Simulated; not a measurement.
**Bands of CdO**

```
Cd O
1.0
     2.93253    0.00000    0.00000
     0.00000    2.93253    0.00000
     0.00000    0.00000    2.93253
Cd O
1 1
Direct
  0.00000 0.00000 0.00000
  0.50000 0.50000 0.50000
```

Atoms are numbered in the order listed.

The cell was built from the CsCl type and relaxed in the same program, and has space group Pm-3m; it needn't be a known or the stable phase.

Level of theory: DFT, r2SCAN, all-electron LAPW, scalar-relativistic.

Numerical set-up: a Γ-centred 13×13×13 k mesh, Fermi–Dirac smearing of 0.03 eV, basis error target 0.25 meV/atom, no spin polarisation.

Points in fractions of the reciprocal vectors of this cell: Γ (0, 0, 0), X (0, 0.5, 0), M (0.5, 0.5, 0), R (0.5, 0.5, 0.5). The path joins them by straight lines in the order Γ–X–M–Γ–R–X–R–M; legs that retrace an earlier one aren't tabulated. Energies are in eV from the Fermi level.

Q: List the levels at M between -14 and 6 eV.

A: -8.05, -7.44, -7.40 (×2), -6.67, -3.73 (×2), -0.36, 3.72.

Q: List the levels at X between -14 and 6 eV.

A: -8.40, -8.28, -7.67 (×2), -6.98, -4.44, -0.03 (×2), 4.92.

Q: List the levels at R between -14 and 6 eV.

A: -8.63 (×3), -6.64 (×2), -0.97 (×3).

Q: What is the band gap?

A: none: bands cross the Fermi level, a metal.

Cost: the run behind this (2 atoms in its input) took 26 s on one thread of Arm Neoverse V1, with a peak memory of 0.51 GiB. Launch command: `dft run input.yaml --threads 1 --pin off --max-ram 2048MiB --backend cpu --events-out ev --progress --plain --runs-dir out`. The host was shared, so the time is rough. The program was a development build.
